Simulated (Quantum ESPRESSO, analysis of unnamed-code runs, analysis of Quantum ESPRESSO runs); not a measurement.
# Charge-transition level of N on an O site in ZnO (PBE) (Quantum ESPRESSO), part 3 of 4

Aim: the charge-transition level of the N on an O site in ZnO, to be set beside the measurement. Set-up: PBE, SSSP 1.3 efficiency PBE, 32-site cell, PBE lattice, k: the single point 1/4 1/4 1/4 then 2x2x2 shifted, started with the impurity moved along one bond, dielectric constants 3.7 and 8.5 (handbook). The model is a cell of 32 host atoms with 1 O taken out and 1 N put in. The level is the Fermi energy at which two charge states have equal formation energy, after a correction for the images of the charge. Other potentials or another program check that the number doesn't hang on one set of files.

Quantum ESPRESSO 7.5; PBE, SSSP 1.3 efficiency PBE, 32-site cell, PBE lattice, k: the single point 1/4 1/4 1/4 then 2x2x2 shifted, started with the impurity moved along one bond, dielectric constants 3.7 and 8.5 (handbook).

So far: The structure; Relaxation, charge 0; Single point, charge 0.

**4. Relaxation, charge −1**

Level of this step: Quantum ESPRESSO plane-wave DFT, PBE, SSSP 1.3 efficiency PBE potentials; relaxation of all atoms of a defect supercell (Quantum ESPRESSO).

Contents of pw.in:

```
&CONTROL
  calculation = 'relax'
  prefix = 'pwscf'
  outdir = './tmp'
  pseudo_dir = './pseudo'
  tprnfor = .true.
  disk_io = 'low'
  nstep = 70
  forc_conv_thr = 0.00078
  etot_conv_thr = 0.0001
/
&SYSTEM
  ibrav = 0
  nat = 32
  ntyp = 3
  ecutwfc = 60
  ecutrho = 480
  nbnd = 212
  occupations = 'smearing'
  smearing = 'fd'
  degauss = 0.00073499
  tot_charge = -1
  nosym = .true.
/
&ELECTRONS
  conv_thr = 3d-08
  electron_maxstep = 100
  mixing_beta = 0.5
/
&IONS
  ion_dynamics = 'bfgs'
/
ATOMIC_SPECIES
Zn    65.3800 Zn_pbe_v1.uspp.F.UPF
O     15.9990 O.pbe-n-kjpaw_psl.0.1.UPF
N     14.0070 N.pbe-n-radius_5.UPF
CELL_PARAMETERS angstrom
   6.5647396443    0.0000000000    0.0000000000
  -3.2823698221    5.6852313552    0.0000000000
   0.0000000000    0.0000000000   10.5792497629
ATOMIC_POSITIONS crystal
Zn     0.1656526143    0.3325342448    0.2480130661
Zn     0.3330643362    0.1665186346   -0.0020707201
O      0.3315930193    0.1634801023    0.1904865093
[... 2 atom lines left out ...]
Zn     0.3321853833    0.1675195092    0.4982619663
O      0.3368052203    0.1679174032    0.6896438028
[... 9 atom lines left out ...]
Zn     0.6699799163    0.3342708572    0.2493619090
[... 1 atom line left out ...]
O      0.8304425779    0.1651553333    0.1907673485
N      0.6660980381    0.3317775454    0.4521788929
[... 1 atom line left out ...]
Zn     0.8365976560    0.1673222824    0.4994544376
O      0.8338278577    0.1697317333    0.6903585913
[... 3 atom lines left out ...]
O      0.8322657202    0.6635896339    0.1888223032
O      0.6641140265    0.8302811569    0.4403820514
[... 1 atom line left out ...]
Zn     0.8327469343    0.6666565694    0.4979584724
O      0.8321417823    0.6659083291    0.6879148972
O      0.6633552531    0.8316530298    0.9390528247
K_POINTS crystal
1
0.25 0.25 0.25 1.0
```

Launch:

```
$ OMP_NUM_THREADS=1 mpirun -n 4 pw.x -in pw.in > pw.out
```

Output:

```text
[banner, memory and clock lines left out]
          URL

     file O.pbe-n-kjpaw_psl.0.1.UPF: wavefunction(s)  2P renormalized

     one sub-group per band group will be used

     bravais-lattice index     =            0
     lattice parameter (alat)  =      12.4056  a.u.
     unit-cell volume          =    2664.5086 (a.u.)^3
     number of atoms/cell      =           32
     number of atomic types    =            3
     number of electrons       =       416.00
     number of Kohn-Sham states=          212
     kinetic-energy cutoff     =      60.0000  Ry
     charge density cutoff     =     480.0000  Ry
     scf convergence threshold =      3.0E-08
     mixing beta               =       0.5000
     number of iterations used =            8  plain     mixing
     energy convergence thresh.=      1.0E-04
     force convergence thresh. =      7.8E-04
     Exchange-correlation= PBE
                           (   1   4   3   4   0   0   0)
     nstep                     =           70

     celldm(1)=  12.405560  celldm(2)=   0.000000  celldm(3)=   0.000000
     celldm(4)=   0.000000  celldm(5)=   0.000000  celldm(6)=   0.000000

     crystal axes: (cart. coord. in units of alat)
               a(1) = (   1.000000   0.000000   0.000000 )
               a(2) = (  -0.500000   0.866025   0.000000 )
               a(3) = (   0.000000   0.000000   1.611526 )

     reciprocal axes: (cart. coord. in units 2 pi/alat)
               b(1) = (  1.000000  0.577350 -0.000000 )
               b(2) = (  0.000000  1.154701  0.000000 )
               b(3) = (  0.000000 -0.000000  0.620530 )

     PseudoPot. # 1 for Zn read from file:
     Zn_pbe_v1.uspp.F.UPF
     Pseudo is Ultrasoft, Zval = 20.0
     Generated by new atomic code, or converted to UPF format
     Using radial grid of  943 points,  6 beta functions with:
                l(1) =   0
                l(2) =   0
                l(3) =   1
                l(4) =   1
                l(5) =   2
                l(6) =   2
     Q(r) pseudized with  8 coefficients,  rinner =    1.100   1.100   1.100
                                                       1.100   1.100

     PseudoPot. # 2 for O  read from file:
     O.pbe-n-kjpaw_psl.0.1.UPF
     Pseudo is Projector augmented-wave + core cor, Zval =  6.0
     Generated using "atomic" code by A. Dal Corso  v.5.0.99 svn rev. 10869
     Shape of augmentation charge: BESSEL
     Using radial grid of 1095 points,  4 beta functions with:
                l(1) =   0
                l(2) =   0
                l(3) =   1
                l(4) =   1
     Q(r) pseudized with 0 coefficients

     PseudoPot. # 3 for N  read from file:
     N.pbe-n-radius_5.UPF
     Pseudo is Ultrasoft + core correction, Zval =  5.0
     Generated using "atomic" code by A. Dal Corso  v.5.1
     Using radial grid of 1085 points,  4 beta functions with:
                l(1) =   0
                l(2) =   0
                l(3) =   1
                l(4) =   1
     Q(r) pseudized with 0 coefficients

     atomic species   valence    mass     pseudopotential
     Zn               20.00    65.38000     Zn( 1.00)
     O                 6.00    15.99900     O ( 1.00)
     N                 5.00    14.00700     N ( 1.00)

     No symmetry found

   Cartesian axes

     site n.     atom                  positions (alat units)
         1        Zn     tau(   1) = (  -0.0006145   0.2879831   0.3996795  )
         2        Zn     tau(   2) = (   0.2498050   0.1442094  -0.0033370  )
         3        O      tau(   3) = (   0.2498530   0.1415779   0.3069740  )
         4        O      tau(   4) = (  -0.0011882   0.2863648   0.7101646  )
         5        Zn     tau(   5) = (   0.0025384   0.2902336   1.2089849  )
         6        Zn     tau(   6) = (   0.2484256   0.1450762   0.8029622  )
         7        O      tau(   7) = (   0.2528465   0.1454207   1.1113790  )
         8        O      tau(   8) = (   0.0004946   0.2859839   1.5156759  )
         9        Zn     tau(   9) = (  -0.2505016   0.7187223   0.4020965  )
        10        Zn     tau(  10) = (  -0.0009424   0.5758161  -0.0027570  )
        11        O      tau(  11) = (   0.0021498   0.5788472   0.3041363  )
        12        O      tau(  12) = (  -0.2491661   0.7226854   0.7113284  )
        13        Zn     tau(  13) = (  -0.2523317   0.7208570   1.2101213  )
        14        Zn     tau(  14) = (  -0.0002896   0.5743961   0.8047775  )
        15        O      tau(  15) = (  -0.0030047   0.5772998   1.1109539  )
        16        O      tau(  16) = (  -0.2526656   0.7224777   1.5130904  )
        17        Zn     tau(  17) = (   0.5028445   0.2894871   0.4018532  )
        18        Zn     tau(  18) = (   0.7485407   0.1456277   0.0020432  )
        19        O      tau(  19) = (   0.7478649   0.1430287   0.3074266  )
        20        N      tau(  20) = (   0.5002093   0.2873278   0.7286981  )
        21        Zn     tau(  21) = (   0.4969890   0.2887678   1.2088003  )
        22        Zn     tau(  22) = (   0.7529365   0.1449053   0.8048839  )
        23        O      tau(  23) = (   0.7489620   0.1469920   1.1125309  )
        24        O      tau(  24) = (   0.5002901   0.2868571   1.5119089  )
        25        Zn     tau(  25) = (   0.2475050   0.7212561   0.4008880  )
        26        Zn     tau(  26) = (   0.5016192   0.5765319   0.0021481  )
        27        O      tau(  27) = (   0.5004709   0.5746855   0.3042921  )
        28        O      tau(  28) = (   0.2489734   0.7190446   0.7096872  )
        29        Zn     tau(  29) = (   0.2469602   0.7218857   1.2083886  )
        30        Zn     tau(  30) = (   0.4994186   0.5773415   0.8024731  )
        31        O      tau(  31) = (   0.4991876   0.5766935   1.1085929  )
        32        O      tau(  32) = (   0.2475287   0.7202327   1.5133082  )

     number of k points=     1  Fermi-Dirac smearing, width (Ry)=  0.0007
                       cart. coord. in units 2pi/alat
        k(    1) = (   0.2500000   0.4330127   0.1551324), wk =   2.0000000

     Dense  grid:   473047 G-vectors     FFT dimensions: (  90,  90, 144)

     Smooth grid:   167145 G-vectors     FFT dimensions: (  64,  64, 100)

     Check: negative core charge=   -0.000001

     Initial potential from superposition of free atoms

     starting charge     414.9977, renormalised to     416.0000
     Starting wfcs are  272 randomized atomic wfcs
     Checking if some PAW data can be deallocated...

     Self-consistent Calculation

     iteration #  1     ecut=    60.00 Ry     beta= 0.50
     Davidson diagonalization with overlap
[...]
atom    8 type  2   force =    -0.00003632    0.00045283   -0.00058186
     atom    9 type  1   force =    -0.00027663    0.00031156   -0.00065031
     atom   10 type  1   force =     0.00030466   -0.00010260    0.00040337
     atom   11 type  2   force =    -0.00048350    0.00008059    0.00041551
     atom   12 type  2   force =    -0.00029942    0.00005668    0.00024266
     atom   13 type  1   force =     0.00007557   -0.00010226    0.00066183
     atom   14 type  1   force =     0.00028091   -0.00009113    0.00043040
     atom   15 type  2   force =     0.00009686    0.00016187   -0.00026878
     atom   16 type  2   force =     0.00067610   -0.00025274   -0.00017898
[...]
Total force =     0.003286     Total SCF correction =     0.000054
     Energy error            =      2.6E-05 Ry
     Gradient error          =      9.5E-04 Ry/Bohr

     number of scf cycles    =  13
     number of bfgs steps    =  12

     energy             old  =   -8030.4216795388 Ry
     energy             new  =   -8030.4217053046 Ry

     CASE: energy            _new < energy            _old

     new trust radius        =       0.0043571668 bohr
     new conv_thr            =       0.0000000003 Ry

ATOMIC_POSITIONS (crystal)
Zn               0.1630426663        0.3306714883        0.2523805750
Zn               0.3349317753        0.1649681848       -0.0014261981
O                0.3303454524        0.1657800134        0.1864609117
O                0.1665346213        0.3305595067        0.4415097026
Zn               0.1648077148        0.3350284642        0.7486571764
Zn               0.3474120074        0.1714920778        0.4977011673
O                0.3292756033        0.1660644223        0.6940585988
O                0.1674572547        0.3337980006        0.9400961481
Zn               0.1631580980        0.8354051885        0.2527468465
Zn               0.3335138596        0.6646982356        0.0021020713
O                0.3318001396        0.6664160335        0.1916797800
O                0.1649261474        0.8335878972        0.4419149642
Zn               0.1645201665        0.8343545504        0.7483660191
Zn               0.3330015403        0.6651027667        0.4964186101
O                0.3317666833        0.6670946959        0.6897897204
O                0.1670070375        0.8311743224        0.9397226047
[...]
NEW-OLD atomic charge density approx. for the potential

     Check: negative core charge=   -0.000001

     Self-consistent Calculation

     iteration #  1     ecut=    60.00 Ry     beta= 0.50
     Davidson diagonalization with overlap
     ethr =  1.00E-06,  avg # of iterations =  4.0

     Threshold (ethr) on eigenvalues was too large:
     Diagonalizing with lowered threshold

     Davidson diagonalization with overlap
     ethr =  1.75E-09,  avg # of iterations =  3.0

     total energy              =   -8030.42172030 Ry
     estimated scf accuracy    <       0.00000900 Ry

     iteration #  2     ecut=    60.00 Ry     beta= 0.50
     Davidson diagonalization with overlap
     ethr =  2.16E-09,  avg # of iterations =  3.0

     total energy              =   -8030.42172171 Ry
     estimated scf accuracy    <       0.00000360 Ry

     iteration #  3     ecut=    60.00 Ry     beta= 0.50
     Davidson diagonalization with overlap
     ethr =  8.66E-10,  avg # of iterations =  3.0

     total energy              =   -8030.42172250 Ry
     estimated scf accuracy    <       0.00000043 Ry

     iteration #  4     ecut=    60.00 Ry     beta= 0.50
     Davidson diagonalization with overlap
     ethr =  1.03E-10,  avg # of iterations =  3.0

     total energy              =   -8030.42172255 Ry
     estimated scf accuracy    <       0.00000004 Ry

     iteration #  5     ecut=    60.00 Ry     beta= 0.50
     Davidson diagonalization with overlap
     ethr =  1.00E-11,  avg # of iterations =  4.0

     total energy              =   -8030.42172256 Ry
     estimated scf accuracy    <          8.5E-09 Ry

     iteration #  6     ecut=    60.00 Ry     beta= 0.50
     Davidson diagonalization with overlap
     ethr =  2.04E-12,  avg # of iterations =  5.0

     total energy              =   -8030.42172256 Ry
     estimated scf accuracy    <          2.0E-09 Ry

     iteration #  7     ecut=    60.00 Ry     beta= 0.50
     Davidson diagonalization with overlap
     ethr =  4.75E-13,  avg # of iterations =  5.0

     total energy              =   -8030.42172256 Ry
     estimated scf accuracy    <          3.3E-10 Ry

     iteration #  8     ecut=    60.00 Ry     beta= 0.50
     Davidson diagonalization with overlap
     ethr =  1.00E-13,  avg # of iterations =  5.0

     End of self-consistent calculation

          k = 0.2500 0.4330 0.1551 ( 20915 PWs)   bands (ev):

  -115.3836-115.3174-115.3172-115.3166-115.2740-115.2702-115.2695-115.2680
  -115.2595-115.2589-115.2445-115.1704-114.9453-114.7931-114.7895-114.7888
[...]
3.8879   3.9109   3.9347   3.9472   3.9875   4.0076   4.0414   4.0707
     4.1093   4.1382   4.1664   4.1783   4.2193   4.2366   4.2484   4.3093
     4.5020   4.5219   4.5962   4.6190   4.6863   4.7301   4.8711   4.9240
     5.0847   5.1363   5.3555   5.3964   5.4150   5.4876   5.5269   5.6275
     5.9191   5.9922   6.0811   6.1109   6.2128   6.2434   6.2647   6.3169
     6.3987   6.4597   6.5125   6.5928   6.6439   6.6807   6.7576   6.8561
     6.9322   6.9957   7.0523   7.1172   7.1469   7.2177   7.2691   7.3611
     7.4111   7.4431   7.4766   7.6079   7.6706   8.1665   8.4918   8.5997
    11.2516  12.1572  12.5500  12.6356

     the Fermi energy is    10.7322 ev

!    total energy              =   -8030.42172256 Ry
     estimated scf accuracy    <          3.1E-11 Ry
     smearing contrib. (-TS)   =       0.00000000 Ry
     internal energy E=F+TS    =   -8030.42172256 Ry

     The total energy is F=E-TS. E is the sum of the following terms:
     one-electron contribution =   -6522.04833035 Ry
     hartree contribution      =    3428.85127076 Ry
     xc contribution           =    -794.27543441 Ry
     ewald contribution        =   -4000.18610832 Ry
     one-center paw contrib.   =    -142.76312024 Ry

     convergence has been achieved in   8 iterations

     Forces acting on atoms (cartesian axes, Ry/au):

[...]
atom   25 type  1   force =     0.00001424    0.00014043   -0.00047734
     atom   26 type  1   force =     0.00005504   -0.00009891   -0.00028581
     atom   27 type  2   force =    -0.00018781   -0.00028235    0.00022648
     atom   28 type  2   force =     0.00055088    0.00027603    0.00029506
     atom   29 type  1   force =    -0.00030095   -0.00008847    0.00002175
     atom   30 type  1   force =     0.00023711    0.00001265   -0.00045528
     atom   31 type  2   force =    -0.00022695   -0.00032937   -0.00007624
     atom   32 type  2   force =     0.00009928   -0.00008463    0.00000609

     Total force =     0.002502     Total SCF correction =     0.000056
     Energy error            =      1.7E-05 Ry
     Gradient error          =      6.6E-04 Ry/Bohr

     bfgs converged in  14 scf cycles and  13 bfgs steps
     (criteria: energy <  1.0E-04 Ry, force <  7.8E-04 Ry/Bohr)

     End of BFGS Geometry Optimization

     Final energy             =   -8030.4217225627 Ry

     File ./tmp/pwscf.bfgs deleted, as requested
Begin final coordinates

ATOMIC_POSITIONS (crystal)
[...]
Zn               0.6672016435        0.8349150167        0.2523541990
Zn               0.8331518136        0.6636438769       -0.0014237689
O                0.8329587531        0.6683636981        0.1863701116
O                0.6677288968        0.8321243378        0.4414347160
Zn               0.6639727102        0.8344981747        0.7484476683
Zn               0.8266928046        0.6512845059        0.4975896680
O                0.8329252357        0.6698775400        0.6938989154
O                0.6644249523        0.8311208362        0.9399421732
End final coordinates
```

Step by step:

| step | energy less that of the first step (eV) |
| --- | --- |
| 0 | 0.0000 |
| 1 | -0.3465 |
| 2 | -0.5412 |
| 3 | -0.5830 |
| 4 | -0.5878 |
| 5 | -0.5924 |
| 6 | -0.5964 |
| 7 | -0.5986 |
| 8 | -0.6011 |
| 9 | -0.6033 |
| 10 | -0.6043 |
| 11 | -0.6048 |
| 12 | -0.6052 |
| 13 | -0.6054 |

The atoms that moved most (Å):

| atom | dx | dy | dz | length |
| --- | --- | --- | --- | --- |
| N20 | 0.014 | -0.005 | -0.120 | 0.121 |
| Zn17 | -0.035 | 0.000 | 0.093 | 0.100 |
| Zn6 | 0.087 | 0.023 | -0.006 | 0.090 |
| Zn30 | 0.011 | -0.087 | -0.004 | 0.088 |
| Zn22 | -0.062 | 0.016 | -0.028 | 0.070 |
| O31 | -0.008 | 0.023 | 0.063 | 0.068 |
| O7 | -0.043 | -0.011 | 0.047 | 0.065 |
| Zn21 | 0.004 | 0.005 | -0.057 | 0.058 |

Final coordinates:

```
CELL_PARAMETERS angstrom
6.56474 0.00000 0.00000
-3.28237 5.68523 0.00000
0.00000 0.00000 10.57925
ATOMIC_POSITIONS crystal
Zn 0.16304 0.33067 0.25238
Zn 0.33493 0.16497 0.99857
O 0.33035 0.16578 0.18646
O 0.16653 0.33056 0.44151
Zn 0.16481 0.33503 0.74866
Zn 0.34741 0.17149 0.49770
O 0.32928 0.16606 0.69406
O 0.16746 0.33380 0.94010
Zn 0.16316 0.83541 0.25275
Zn 0.33351 0.66470 0.00210
O 0.33180 0.66642 0.19168
O 0.16493 0.83359 0.44191
Zn 0.16452 0.83435 0.74837
Zn 0.33300 0.66510 0.49642
O 0.33177 0.66709 0.68979
O 0.16701 0.83117 0.93972
Zn 0.66469 0.33431 0.25818
Zn 0.83362 0.16502 0.99873
O 0.83302 0.16492 0.18676
N 0.66780 0.33083 0.44083
Zn 0.66482 0.33436 0.74469
Zn 0.82855 0.17018 0.49680
O 0.83370 0.16594 0.69352
O 0.66668 0.33188 0.93772
Zn 0.66720 0.83492 0.25235
Zn 0.83315 0.66364 0.99858
O 0.83296 0.66836 0.18637
O 0.66773 0.83212 0.44143
Zn 0.66397 0.83450 0.74845
Zn 0.82669 0.65128 0.49759
O 0.83293 0.66988 0.69390
O 0.66442 0.83112 0.93994
```

Neighbours of N20 at the end:

| atom | distance (Å) |
| --- | --- |
| Zn6 | 1.918 |
| Zn30 | 1.918 |
| Zn22 | 1.921 |
| Zn17 | 1.933 |
| Zn21 | 3.215 |
| O23 | 3.269 |
| O28 | 3.274 |
| O4 | 3.275 |
| O19 | 3.282 |
| O12 | 3.282 |
| O7 | 3.299 |
| O31 | 3.299 |
| O3 | 3.305 |
| O27 | 3.306 |

From the first step to the last the energy fell by 0.605 eV, and the largest move was 0.12 Å (N20).

(Part 3 of 4 ends here.)

[Logs are printed without paths, hosts, clocks, repeated set-up lines and the standing remarks that a program may print on its own settings, such as how far it seeks lower states.]

[Hosts, paths, dates, database ids (printed as entryN), source tags and the programs' standing remarks are cut or masked in the printed files.]

[For some hosts the program warned that the k-mesh of the response run may be too coarse for force constants and the static dielectric constant; such warnings are not shown here.]
